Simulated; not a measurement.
**Equation of state of titanium, hcp**

Theory: DFT, RPBE, plane waves (420 eV) with PAW, scalar-relativistic. The PAW files were generated under PBE, with cores re-solved for the functional.

The cell is scaled uniformly from the relaxed one, with fractional coordinates and shape fixed. Energies are extrapolated to zero smearing, pressures are those at the given smearing. Magnetic state: spin not included.

```csv
V (Å³/atom),E − E₀ (meV/atom),P (GPa)
15.775,99.3,16.73
16.492,40.5,10.09
17.209,9.0,4.57
17.926,0.0,-0.01
18.643,9.8,-3.82
19.360,35.3,-6.97
20.077,73.6,-9.59
```

Task: Fit a third-order Birch-Murnaghan equation.

Result: V₀ = 17.89 Å³/atom, B₀ = 105 GPa, B₀′ = 3.6.

Run times: 7 timed runs behind this (RPBE equation of state; inputs of 2 atoms) took 3.1 to 5.1 s of wall time each (median 4.4 s), on 4 threads (processor not recorded). The program was a development build.
